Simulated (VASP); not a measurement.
# CF4 in VASP: a series of runs, part 2 of 2

VASP 6.6.1. The steps go on from the part before.

### Step 4. Single point, PBEsol

INCAR reads:

```
SYSTEM = CF4
  PREC = Accurate
  ENCUT = 400
  EDIFF = 1E-6
  ISMEAR = 0
  SIGMA = 0.01
  LREAL = .False.
  LASPH = .True.
  NELM = 100
  ALGO = Fast
  ISIF = 2
  LWAVE = .False.
  LCHARG = .False.
  GGA = PS
  ISYM = 0
```

KPOINTS reads:

```
Automatic mesh
0
Gamma
  1 1 1
  0 0 0
```

POSCAR reads:

```
CF4                                     
1.0
   12.5430149288      0.0000000000      0.0000000000
    0.0000000000     13.0430149288      0.0000000000
    0.0000000000      0.0000000000     13.5430149288
  C               F             
     1     4
Selective dynamics
Direct
     0.4999999938000030    0.5038334516000020    0.5000000197999981   F   F   F
     0.4108550892852712    0.4697829931282892    0.4556695974732451   T   T   T
     0.4803397291935710    0.5202988281108399    0.5963033369459901   T   T   T
     0.5775192671164548    0.4332963787055970    0.4906425863438669   T   T   T
     0.5312876541221038    0.5919520167732998    0.4573850555596225   T   T   T
```

Potentials or basis: VASP PAW PBE potentials, release 64 (C, F).

On the command line:

```console
cat potpaw_PBE.64/C/POTCAR potpaw_PBE.64/F/POTCAR > POTCAR
mpirun -np 4 vasp_gam > vasp.out
```

OUTCAR:

```text
SYSTEM = CF4
   PREC = Accurate
   ENCUT = 400
   EDIFF = 1E-6
   ISMEAR = 0
   LREAL = .False.
   LASPH = .True.
   NELM = 100
   ISIF = 2
   GGA = PS
   ISYM = 0

 ion  position               nearest neighbor table
   1  0.500  0.504  0.500-   4 1.34   2 1.34   3 1.34   5 1.34
   2  0.411  0.470  0.456-   1 1.34
   3  0.480  0.520  0.596-   1 1.34
   4  0.578  0.433  0.491-   1 1.34
   5  0.531  0.592  0.457-   1 1.34

IMPORTANT INFORMATION: All symmetrisations will be switched off!
NOSYMM: (Re-)initialisation of all symmetry stuff for point group C_1.

----------------------------------------------------------------------------------------

                                     Primitive cell

  volume of cell :    2215.6201

  direct lattice vectors                    reciprocal lattice vectors
    12.543014929  0.000000000  0.000000000     0.079725649  0.000000000  0.000000000
     0.000000000 13.043014929  0.000000000     0.000000000  0.076669390  0.000000000
     0.000000000  0.000000000 13.543014929     0.000000000  0.000000000  0.073838802

  length of vectors
    12.543014929 13.043014929 13.543014929     0.079725649  0.076669390  0.073838802

  position of ions in fractional coordinates (direct lattice)
     0.499999994  0.503833452  0.500000020
     0.410855089  0.469782993  0.455669597
     0.480339729  0.520298828  0.596303337
     0.577519267  0.433296379  0.490642586
     0.531287654  0.591952017  0.457385056

  ion indices of the primitive-cell ions
   primitive index   ion index
                 1           1
                 2           2
                 3           3
                 4           4
                 5           5

----------------------------------------------------------------------------------------

 KPOINTS: Automatic mesh

Automatic generation of k-mesh.
 Grid dimensions read from file:
 generate k-points for:    1    1    1

 Generating k-lattice:

  Cartesian coordinates                     Fractional coordinates (reciprocal lattice)
     0.079725649  0.000000000  0.000000000     1.000000000  0.000000000  0.000000000
     0.000000000  0.076669390  0.000000000     0.000000000  1.000000000  0.000000000
     0.000000000  0.000000000  0.073838802     0.000000000  0.000000000  1.000000000

  Length of vectors
     0.079725649  0.076669390  0.073838802

  Shift w.r.t. Gamma in fractional coordinates (k-lattice)
     0.000000000  0.000000000  0.000000000

 Subroutine IBZKPT returns following result:
 ===========================================

 Found      1 irreducible k-points:

 Following reciprocal coordinates:
            Coordinates               Weight
  0.000000  0.000000  0.000000      1.000000
   k-points           NKPTS =      1   k-points in BZ     NKDIM =      1   number of bands    NBANDS=     20
   number of dos      NEDOS =    301   number of ions     NIONS =      5
   total plane-waves  NPLWV = 680400
   dimension x,y,z NGX =    84 NGY =   90 NGZ =   90
   dimension x,y,z NGXF=   168 NGYF=  180 NGZF=  180
   ions per type =               1   4
   NGX,Y,Z   is equivalent  to a cutoff of  11.13, 11.47, 11.05 a.u.
   NGXF,Y,Z  is equivalent  to a cutoff of  22.27, 22.94, 22.10 a.u.
 SYSTEM =  CF4
   PREC   = accura    normal or accurate (medium, high low for compatibility)
   ISTART =      0    job   : 0-new  1-cont  2-samecut
   ICHARG =      2    charge: 1-file 2-atom 10-const
   ISPIN  =      1    spin polarized calculation?
   LNONCOLLINEAR =      F non collinear calculations
   LSORBIT =      F    spin-orbit coupling
   LASPH  =      T    aspherical Exc in radial PAW
   ENCUT  =  400.0 eV  29.40 Ry    5.42 a.u.  20.45 21.27 22.09*2*pi/ulx,y,z
   NELM   =    100;   NELMIN=  2; NELMDL= -5     # of ELM steps
   EDIFF  = 0.1E-05   stopping-criterion for ELM
   LREAL  =      F    real-space projection
   EDIFFG = 0.1E-04   stopping-criterion for IOM
   NSW    =      0    number of steps for IOM
   IBRION =     -1    ionic relax: 0-MD 1-quasi-New 2-CG
   NFREE  =      0    steps in history (QN), initial steepest desc. (CG)
   ISIF   =      2    stress and relaxation
   ISYM   =      0    0-nonsym 1-usesym 2-fastsym
   POTIM  = 0.5000    time-step for ionic-motion
   TEBEG  =    0.0;   TEEND  =   0.0 temperature during run
   PSTRESS=    0.0 pullay stress
   NELECT =      32.0000    total number of electrons
   NUPDOWN=      -1.0000    fix difference up-down
   EMIN   =  10.00;   EMAX   =-10.00  energy-range for DOS
   EFERMI =   0.00;   METHOD = LEGACY
   ISMEAR =     0;   SIGMA  =   0.01  broadening in eV -4-tet -1-fermi 0-gaus
   EFERMI_NEDOS =   21; number of points for ismear=-14 and -15
   IALGO  =     68    algorithm
   IMIX   =      4    mixing-type and parameters
     AMIX     =   0.40;   BMIX     =  1.00
     AMIX_MAG =   1.60;   BMIX_MAG =  1.00
  volume/ion in A,a.u.               =     443.12      2990.35
  Fermi-wavevector in a.u.,A,eV,Ry     =   0.398682  0.753399  2.162607  0.158947
  Thomas-Fermi vector in A             =   1.346378
   LORBIT       =      0    0 simple, 1 ext, 2 COOP (PROOUT), +10 PAW based schemes
   GGA     = PS    functional components
   LHFCALC =     F    Hartree Fock is set to
   AEXX    =    0.0000 exact exchange contribution
   IVDW    =     0    specifies the selected vdW correction
   LEPSILON=     F    determine dielectric tensor
   LRPA    =     F    only Hartree local field effects (RPA)
 non-spin polarized calculation
 RMM-DIIS sequential band-by-band and
 Gauss-broadening in eV      SIGMA  =   0.01
  energy-cutoff  :      400.00
  volume of cell :     2215.62
 maximum number of plane-waves:     20128
 NGX is ok and might be reduce to    84
   NGX = 41   NGY = 43   NGZ = 45

 number of electron      32.0000008 magnetization

 Free energy of the ion-electron system (eV)
  ---------------------------------------------------
  ext. energy  EPLUGINS =         0.00000000
  ---------------------------------------------------
  free energy    TOTEN  =       -26.94596648 eV

  energy without entropy =      -26.94596648  energy(sigma->0) =      -26.94596648

 E-fermi : -10.2435     XC(G=0):  -0.4900

 val. band max:      -10.3207468224   @ k =   0.0000   0.0000   0.0000
 cond. band min:      -0.3376788298   @ k =   0.0000   0.0000   0.0000
 fundamental gap:      9.9830679926
 Fermi energy:       -10.2434550782

 k-point     1 :       0.0000    0.0000    0.0000
  band No.  band energies     occupation
      1     -34.4555      2.00000
      2     -31.5584      2.00000
      3     -31.5584      2.00000
      4     -31.5581      2.00000
      5     -18.1108      2.00000
      6     -15.7122      2.00000
[... 12 lines left out ...]
     19       0.6492      0.00000
     20       0.6938      0.00000

------------------------ aborting loop because EDIFF is reached ----------------------------------------

  FORCE on cell =-STRESS in cart. coord.  units (eV):
  Direction    XX          YY          ZZ          XY          YZ          ZX
  --------------------------------------------------------------------------------------
  -------------------------------------------------------------------------------------
  Total       -5.3863604     -5.4476610     -5.4298278     -0.0007018      0.0007674      0.0002058
  in kB       -3.8950291     -3.9393572     -3.9264616     -0.0005075      0.0005549      0.0001488
  external PRESSURE =      -3.9202826 kB  Pullay stress =       0.0000000 kB

 VOLUME and BASIS-vectors are now :
 -----------------------------------------------------------------------------
  energy-cutoff  :      400.00
  volume of cell :     2215.62
      direct lattice vectors                 reciprocal lattice vectors
    12.543014929  0.000000000  0.000000000     0.079725649  0.000000000  0.000000000
     0.000000000 13.043014929  0.000000000     0.000000000  0.076669390  0.000000000
     0.000000000  0.000000000 13.543014929     0.000000000  0.000000000  0.073838802

 POSITION                                       TOTAL-FORCE (eV/Angst)
 -----------------------------------------------------------------------------------
      6.27151      6.57151      6.77151        -0.000324      0.003301     -0.000289
      5.15336      6.12739      6.17114         0.330572      0.129933      0.177052
      6.02491      6.78627      8.07574         0.073066     -0.064514     -0.387240
      7.24383      5.65149      6.64478        -0.287825      0.272290      0.038875
      6.66395      7.72084      6.19437        -0.115490     -0.341011      0.171602
 -----------------------------------------------------------------------------------
    total drift:                               -0.000274     -0.002466      0.001281

  FREE ENERGIE OF THE ION-ELECTRON SYSTEM (eV)
  ---------------------------------------------------
  free  energy   TOTEN  =       -26.9459664776 eV

  energy  without entropy=      -26.9459664776  energy(sigma->0) =      -26.94596648
```

Wall time 19 s (4 MPI ranks of Intel Xeon 6975P-C (Granite Rapids), shared host); peak memory 0.45 GiB.

What came out:

```yaml
Free_energy: -26.9460 eV
Largest_force: 0.399 eV/Å
Gap_between_the_frontier_levels: 9.98 eV
```

Forces in eV/Å, atoms in the order of the input:
```
C    0.000  0.003  0.000
F    0.331  0.130  0.177
F    0.073 -0.065 -0.387
F   -0.288  0.272  0.039
F   -0.115 -0.341  0.172
```

Levels at points of the mesh, in eV from the valence-band top:
```
           k point  band 12  band 13  band 14  band 15  band 16  band 17  band 18  band 19  band 20
(0.00, 0.00, 0.00)    -1.23    -1.23     0.00     0.00     0.00     9.98    10.80    10.97    11.01
```

Caveat: the cutoff is under 1.25 times the usual one of these potentials, so pressure, stress and relaxed cells hold a basis-set (Pulay) error; the PAW data sets were made with another functional, which shifts forces and pressure a little. PBEsol gaps usually lie below the measured ones, often by a third to a half.

### Step 5. Single point, PBE+D3

Edit INCAR of step 4 so:

```diff
@@ -13,3 +13,4 @@
   LCHARG = .False.
-  GGA = PS
+  GGA = PE
+  IVDW = 11
   ISYM = 0
```

KPOINTS is that of step 4.

POSCAR is that of step 4.

Potentials or basis: VASP PAW PBE potentials, release 64 (C, F).

On the command line:

```console
cat potpaw_PBE.64/C/POTCAR potpaw_PBE.64/F/POTCAR > POTCAR
mpirun -np 4 vasp_gam > vasp.out
```

OUTCAR:

```text
SYSTEM = CF4
   PREC = Accurate
   ENCUT = 400
   EDIFF = 1E-6
   ISMEAR = 0
   LREAL = .False.
   LASPH = .True.
   NELM = 100
   ISIF = 2
   GGA = PE
   IVDW = 11
   ISYM = 0
 IVDW          = 11

 ion  position               nearest neighbor table
   1  0.500  0.504  0.500-   4 1.34   2 1.34   3 1.34   5 1.34
   2  0.411  0.470  0.456-   1 1.34
   3  0.480  0.520  0.596-   1 1.34
   4  0.578  0.433  0.491-   1 1.34
   5  0.531  0.592  0.457-   1 1.34

[... 167 lines left out ...]
  Direction    XX          YY          ZZ          XY          YZ          ZX
  --------------------------------------------------------------------------------------
  -------------------------------------------------------------------------------------
  Total      -4.61938    -4.68053    -4.66295    -0.00058     0.00068     0.00013
  in kB      -3.34040    -3.38462    -3.37191    -0.00042     0.00049     0.00009
  external pressure =       -3.37 kB  Pullay stress =        0.00 kB

 VOLUME and BASIS-vectors are now :
 -----------------------------------------------------------------------------
  energy-cutoff  :      400.00
  volume of cell :     2215.62
      direct lattice vectors                 reciprocal lattice vectors
    12.543014929  0.000000000  0.000000000     0.079725649  0.000000000  0.000000000
     0.000000000 13.043014929  0.000000000     0.000000000  0.076669390  0.000000000
     0.000000000  0.000000000 13.543014929     0.000000000  0.000000000  0.073838802

 POSITION                                       TOTAL-FORCE (eV/Angst)
 -----------------------------------------------------------------------------------
      6.27151      6.57151      6.77151        -0.000257      0.003316     -0.000385
      5.15336      6.12739      6.17114        -0.012562     -0.006360     -0.007106
      6.02491      6.78627      8.07574        -0.002667      0.001302      0.012864
      7.24383      5.65149      6.64478         0.010494     -0.009994      0.000076
      6.66395      7.72084      6.19437         0.004993      0.011736     -0.005449
 -----------------------------------------------------------------------------------
    total drift:                               -0.000199     -0.002390      0.000932

  FREE ENERGIE OF THE ION-ELECTRON SYSTEM (eV)
  ---------------------------------------------------
  free  energy   TOTEN  =       -25.6920215528 eV

  energy  without entropy=      -25.6920215528  energy(sigma->0) =      -25.69202155
```

OSZICAR:

```text
N       E                     dE             d eps       ncg     rms          rms(c)
DAV:   1     0.374331755352E+03    0.37433E+03   -0.84736E+03    56   0.800E+02
DAV:   2     0.132505788143E+03   -0.24183E+03   -0.23937E+03    76   0.181E+02
DAV:   3     0.101996492396E+02   -0.12231E+03   -0.12027E+03    64   0.103E+02
DAV:   4    -0.243369791344E+02   -0.34537E+02   -0.34056E+02    40   0.544E+01
DAV:   5    -0.272784858456E+02   -0.29415E+01   -0.29412E+01    48   0.141E+01    0.947E+00
RMM:   6    -0.255946499117E+02    0.16838E+01   -0.78919E+00    46   0.181E+01    0.418E+00
RMM:   7    -0.256567911044E+02   -0.62141E-01   -0.14541E+00    48   0.764E+00    0.232E+00
RMM:   8    -0.256737695795E+02   -0.16978E-01   -0.13150E-01    48   0.294E+00    0.272E-01
RMM:   9    -0.256783716006E+02   -0.46020E-02   -0.38580E-02    57   0.120E+00    0.162E-01
RMM:  10    -0.256778043859E+02    0.56721E-03   -0.51403E-03    48   0.539E-01    0.589E-02
RMM:  11    -0.256780828976E+02   -0.27851E-03   -0.80739E-04    48   0.230E-01    0.596E-02
RMM:  12    -0.256782611875E+02   -0.17829E-03   -0.21931E-04    48   0.108E-01    0.191E-02
RMM:  13    -0.256783154717E+02   -0.54284E-04   -0.23030E-04    48   0.869E-02    0.809E-03
RMM:  14    -0.256783492616E+02   -0.33790E-04   -0.36511E-05    53   0.393E-02    0.708E-03
RMM:  15    -0.256783740330E+02   -0.24771E-04   -0.29543E-06    34   0.133E-02    0.456E-03
RMM:  16    -0.256784068268E+02   -0.32794E-04   -0.13013E-05    45   0.197E-02    0.255E-03
RMM:  17    -0.256784071105E+02   -0.28373E-06   -0.12158E-06    32   0.816E-03
   1 F= -.25692022E+02 E0= -.25692022E+02  d E =-.278465E-18
```

stdout:

```text
POSCAR found type information on POSCAR C F
 POSCAR found :  2 types and       5 ions
 scaLAPACK will be used
 LDA part: xc-table for (Slater+PW92), standard interpolation
 POSCAR, INCAR and KPOINTS ok, starting setup
 FFT: planning ... GRIDC
 FFT: planning ... GRID_SOFT
 FFT: planning ... GRID
 WAVECAR not read
 entering main loop
```

Wall time 16 s (4 MPI ranks of Intel Xeon 6975P-C (Granite Rapids), shared host); peak memory 0.46 GiB.

What came out:

* Free energy: -25.6920 eV
* Largest force: 0.016 eV/Å
* Gap between the frontier levels: 9.93 eV
* Dispersion energy per atom: -0.003 eV

Forces on the atoms (eV/Å):
```
C    0.000  0.003  0.000
F   -0.013 -0.006 -0.007
F   -0.003  0.001  0.013
F    0.010 -0.010  0.000
F    0.005  0.012 -0.005
```

Levels at points of the mesh, in eV from the valence-band top:
```csv
k point,band 13,band 14,band 15,band 16,band 17,band 18,band 19,band 20
"(0.00, 0.00, 0.00)",-1.21,0.00,0.00,0.00,9.93,10.81,10.99,11.01
```

Caveat: the cutoff is under 1.25 times the usual one of these potentials, so pressure, stress and relaxed cells hold a basis-set (Pulay) error. Expect the measured gap to be larger: semilocal functionals such as PBE lack the derivative discontinuity.

### Step 6. Summary

| level | potentials or basis | gap on the mesh (eV) | largest force (eV/Å) |
| --- | --- | --- | --- |
| rev-vdW-DF2 | VASP PAW PBE potentials, release 64 (C, F) | 9.76 | 0.10 |
| LDA | VASP PAW LDA potentials, release 64 (C, F) | 10.20 | 0.91 |
| PBEsol | VASP PAW PBE potentials, release 64 (C, F) | 9.98 | 0.40 |
| PBE+D3 | VASP PAW PBE potentials, release 64 (C, F) | 9.93 | 0.02 |

Alike in all rows: task single point; no spin polarisation; cell as given; k mesh 1 × 1 × 1; cutoff (eV) 400; smearing gaussian 0.01 eV.

Caveats: the cutoff is under 1.25 times the usual one of these potentials, so pressure, stress and relaxed cells hold a basis-set (Pulay) error; the PAW data sets were made with another functional, which shifts forces and pressure a little (some runs).

Absolute energies hang on the potentials; compare differences alone.
